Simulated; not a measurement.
# LaPb3 (AuCu3 type): zero-pressure volume and bulk modulus with LDA

An exercise on one series of results from a longer session: the logs are not shown, and one member is left open.

Program: an electronic-structure code. Level of theory: DFT LDA, scalar-relativistic, plane waves, PAW. These are calculated values, not measurements.

1 further run of the same task is left out (set aside as unsound or not needed).

## The starting structure

It takes space group Pm-3m (No. 221, cubic). The conventional cell has a = 4.906 Å, b = 4.906 Å, c = 4.906 Å, α = 90.00°, β = 90.00°, γ = 90.00°. La (site symmetry m-3m) has 12 Pb at 3.47 Å as nearest neighbours. Pb (site symmetry 4/mmm) has 4 La at 3.47 Å and 8 Pb at 3.47 Å as nearest neighbours.

Structure file:

```
La Pb
1.0
     4.90600    0.00000    0.00000
     0.00000    4.90600    0.00000
     0.00000    0.00000    4.90600
La Pb
1 3
Direct
  0.00000 0.00000 0.00000
  0.00000 0.50000 0.50000
  0.50000 0.50000 0.00000
  0.50000 0.00000 0.50000
```

An earlier run on this cell at PBE gave 2.26 GPa at 29.520 Å³/atom (6×6×6 mesh), a metal on this mesh.

The first run:

Contents of input.yaml:

```yaml
crystal:
  lattice:
    - [4.9059984847, 0.0, 0.0]
    - [0.0, 4.9059984847, 0.0]
    - [0.0, 0.0, 4.9059984847]
  atoms:
    - { symbol: La, position: [0.0, 0.0, 0.0] }
    - { symbol: Pb, position: [0.0, 0.5, 0.5] }
    - { symbol: Pb, position: [0.5, 0.5, 0.0] }
    - { symbol: Pb, position: [0.5, 0.0, 0.5] }
basis:
  ecutwfc: 420
  ecutrho_ratio: 4
kpoints:
  mp_grid: { grid: [6, 6, 6] }
hamiltonian:
  xc: lda
scf:
  occupations: { method: gaussian, width: 0.05 }
output:
  forces: true
  stress: true
  eigenvalues: true
```

Run with:

```console
> dft run input.yaml --threads 4 --pin off --max-ram 6144MiB --backend cpu --events-out ev --progress --plain --runs-dir out
```

Steps of the session up to this table: At the given cell; Stepping to 29.021 Å³/atom; Stepping to 28.184 Å³/atom; Volume × 0.98 of the new zero; Volume × 1.02 of the new zero; Volume × 0.96 of the new zero; Volume × 1.04 of the new zero.

One table of the session follows, with a row left open; its other results are not shown here.

It belongs to the step «Energy and pressure against volume». 

| volume (Å³/atom) | energy (meV/atom) | pressure (GPa) |
| --- | --- | --- |
| 27.056 | 9.39 | 2.77 |
| 27.620 | 2.28 | 1.31 |
| 28.184 | 0.00 | 0.01 |
| 28.747 | ? | ? |
| 29.311 | 7.94 | -2.18 |

Estimate the missing values for volume (Å³/atom) = 28.747.

Worked estimate for «energy (meV/atom)». A straight line through the neighbours (28.184, 0.00) and (29.311, 7.94) gives 0.00 + (7.94 − 0.00) × (28.747 − 28.184) / (29.311 − 28.184) = 3.97; a parabola fitted to 3 rows on both sides gives 1.88.

**Answer.** energy (meV/atom): 2.05; pressure (GPa): -1.15. In «energy (meV/atom)» the line misses by +1.92 and the parabola by -0.17.

Wall-clock times with 4 atoms in the input, where recorded: LDA single point (7 runs), 1.3 to 1.5 s each; PBE single point, 1.4 s. They ran on 4 threads of Arm Neoverse V1. The times give a sense of scale, and aren't a controlled comparison. The hosts were shared with other jobs. The program was a development build.
